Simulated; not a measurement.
All numbers below come from DFT PBE, scalar-relativistic, plane waves, PAW. Settings: cutoff 420 eV, Γ-centred meshes spaced at most about 0.3 Å⁻¹, and about 0.25 Å⁻¹ or finer for metals (2π included), Gaussian smearing. Spin is collinear in cells that carry moments; the others ran without spin or lost their moments.

Temperature and zero-point effects are left out.

Two relaxed structures of Yb2SF4:

1. (no moments)

Space group P-4m2 (No. 115). a = 3.510 Å, b = 3.510 Å, c = 8.339 Å, α = 90.00°, β = 90.00°, γ = 90.00°
```csv
atom,site,symmetry,x,y,z
Yb,2g,2mm.,0.5000,0.0000,0.6911
S,1b,-4m2,0.5000,0.5000,0.0000
F,2g,2mm.,0.5000,0.0000,0.2718
F,1c,-4m2,0.5000,0.5000,0.5000
F,1d,-4m2,0.0000,0.0000,0.5000
```

2. (parallel moments up to 0.4 μB)

Space group P4mm (No. 99). a = 5.269 Å, b = 5.269 Å, c = 4.399 Å, α = 90.00°, β = 90.00°, γ = 90.00°
```csv
atom,site,symmetry,x,y,z
Yb,2c,2mm.,0.5000,0.0000,0.5961
S,1a,4mm,0.0000,0.0000,0.7798
F,1a,4mm,0.0000,0.0000,0.2725
F,2c,2mm.,0.5000,0.0000,0.1018
F,1b,4mm,0.5000,0.5000,0.5902
```

Question: Which would you expect to be lower, and how large is the difference?

Answer: Cell 1 is lower, by 159 meV/atom. Cell 1 has space group P-4m2 (No. 115), 14.7 Å³/atom and no gap on its mesh; cell 2 has space group P4mm (No. 99), 17.4 Å³/atom and no gap. Counting F or S atoms around Yb (for each partner element, those within 1.25 times its shortest distance or 1.15 times the sum of covalent radii, where it is the nearest in units of that sum or under 1.3; a plus sign parts groups by distance over the sum of covalent radii), cell 1 has Yb 10 and cell 2 has Yb 4+2. Their magnetic states differ too. The denser one is the lower, and pressure would at first widen the difference. In cell 1, around Yb lie 8 F at 2.37–2.50 Å and 2 S at 3.12 Å; S is surrounded by 4 F at 2.87 Å, 4 Yb at 3.12 Å and 4 S at 3.51 Å; F on a site of symmetry 2mm has 4 Yb at 2.50 Å, 4 F at 2.59 Å and 2 S at 2.87 Å; 2 more sites not described. In cell 2, Yb has 2 F at 2.17–2.22 Å, 2 F at 2.63 Å and 2 S at 2.76 Å; S has 2 F at 2.17–2.23 Å and 4 Yb at 2.76 Å; F on a site of symmetry 4mm has 2 S at 2.17–2.23 Å; 2 more sites not described. Both come from invented guesses. The lowest form computed is the arrangement of cell 1 with parallel moments up to 0.5 μB (P-4m2), 13 meV/atom below it.

In such compounds of Yb a zero gap at this level may well be an artefact, since no Hubbard U is applied. The magnetic state reached may not be the lowest. Cells relaxed within their symmetry can be saddle points. Some structure types and database cells were kept out of the candidates from the start, so a known form may be missing.
